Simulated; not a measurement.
Two free-standing sheets computed with an electronic-structure code: WGe2P4 (MoSi2N4-type monolayer, relaxed with r2SCAN, a = 3.530 Å); WSi2P4 (MoSi2N4-type monolayer, relaxed with r2SCAN, a = 3.469 Å). These are one-electron levels of isolated sheets against the vacuum level; interface dipoles and quasiparticle corrections are left out. Simulated, non-magnetic, generated structures, which need not be known phases.

```tsv
level	WGe2P4 valence top (eV)	WGe2P4 conduction bottom (eV)	WSi2P4 valence top (eV)	WSi2P4 conduction bottom (eV)
PBE	-5.32	-4.85	-5.07	-4.56
r2SCAN	-5.46	-4.94	-5.20	-4.63
HSE06	-5.59	-4.86	-5.33	-4.54
PBE0	-5.88	-4.59	-5.62	-4.26
```

**Work out the band offsets of the pair with HSE06.** Valence offset: -5.33 − (-5.59) = 0.26 eV, with WSi2P4 on top. Conduction offset: |-4.86 − (-4.54)| = 0.32 eV, with WGe2P4 lower.

**Which type of alignment is that, and where do carriers collect?** Type II: holes collect in WSi2P4 and electrons in WGe2P4, across an interlayer gap of -4.86 − (-5.33) = 0.47 eV. All levels in the table give this type.

**What is the lattice mismatch?** (3.469 − 3.530)/3.530 = -1.7 %, so a stack forms a moiré pattern or strains both layers.

**Do the edges of WGe2P4 straddle the water redox levels at pH 0, −4.44 and −5.67 eV?** The conduction bottom, -4.86 eV, lies 0.42 eV below H⁺/H₂, and the valence top, -5.59 eV, 0.08 eV above O₂/H₂O: no.

Spin-orbit coupling is left out, which matters wherever the heavy atoms make up the band edges.

The meshes of the hybrids are coarse, so their gaps aren't converged to the digits shown.

For some runs the program warns that the potential is rough where the density is thin, which bears on empty states near the vacuum.

Wall-clock times with 7 atoms in the input: PBE band structure (2 runs), 4.2 to 14 s each; r2SCAN single point (2 runs), 7.4 to 22 s each; PBE relaxation (2 runs), 17 to 56 s each; r2SCAN relaxation (2 runs), 26 to 67 s each; HSE06 single point (2 runs), 84 s to 10 min each; PBE0 single point (2 runs), 84 s to 11 min each. They ran on 4 threads of AMD EPYC 7R43 (Zen 3) or AMD EPYC 9R45 (Zen 5). Each time covers all that its run computed. The hosts were shared, and the program was a development build.
